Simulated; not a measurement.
Method: DFT PBE, scalar-relativistic, plane waves, PAW. All cells share a 420 eV cutoff and Γ-centred k meshes spaced at most about 0.3 Å⁻¹ (about 0.25 or finer for metals, 2π included). No spin polarisation.

Each guess is relaxed in cell and atoms at zero pressure, on a coarse mesh first where it starts far from rest and then on a converged one. The steps can't lower the symmetry of the start, but it can rise. Energies are static (0 K, no zero-point motion).

Two unrelaxed guesses for La₃O₂:

A.

```cif
data_structure
_symmetry_space_group_name_H-M 'R-3m:H'
_symmetry_Int_Tables_number 166
_cell_length_a 7.5436
_cell_length_b 7.5436
_cell_length_c 9.0147
_cell_angle_alpha 90.000
_cell_angle_beta 90.000
_cell_angle_gamma 120.000
_cell_volume 444.26
loop_
_atom_site_label
_atom_site_type_symbol
_atom_site_symmetry_multiplicity
_atom_site_Wyckoff_symbol
_atom_site_fract_x
_atom_site_fract_y
_atom_site_fract_z
_atom_site_occupancy
La1 La 9 d 0.83333 0.16667 0.16667 1
O1 O 6 c 0.00000 0.00000 0.81876 1
```

B.

```cif
data_structure
_symmetry_space_group_name_H-M 'P-3m1'
_symmetry_Int_Tables_number 164
_cell_length_a 4.7764
_cell_length_b 4.7764
_cell_length_c 7.4951
_cell_angle_alpha 90.000
_cell_angle_beta 90.000
_cell_angle_gamma 120.000
_cell_volume 148.09
loop_
_atom_site_label
_atom_site_type_symbol
_atom_site_symmetry_multiplicity
_atom_site_Wyckoff_symbol
_atom_site_fract_x
_atom_site_fract_y
_atom_site_fract_z
_atom_site_occupancy
La1 La 2 d 0.33333 0.66667 0.14544 1
La2 La 1 b 0.00000 0.00000 0.50000 1
O1 O 2 d 0.66667 0.33333 0.25187 1
```

Task: Where do they end, and which end is lower?

Result: B ends lower, by 0.37 eV/atom. A: R-3m at 29.6 Å³/atom → R-3m at 37.0 Å³/atom; B: P-3m1 at 29.6 Å³/atom → P-3m1 at 22.3 Å³/atom. Counting O atoms around La (those within 1.25 times the shortest such distance or 1.15 times the sum of covalent radii, 1.27 where that leaves under three; a slash parts the counts of unlike sites), the end of A has La 2 and the end of B has La 3/6. End of A. Conventional cell: a = 7.920 Å, c = 10.224 Å. La is surrounded by 2 O at 2.29 Å; O is surrounded by 3 La at 2.29 Å. End of B. Conventional cell: a = 3.689 Å, c = 9.458 Å. La on a site of symmetry 3m is surrounded by 3 O at 2.66 Å; La on a site of symmetry -3m is surrounded by 6 O at 2.53 Å; O has 6 La at 2.53–2.66 Å.

Ends held by symmetry can be saddle points. In P-3m1, R-3m an odd number of electrons in the primitive cell allows no gap without spin; a larger cell or a magnetic state could open one. A magnetic state wasn't ruled out in cells without spin, among them P-3m1, R-3m.
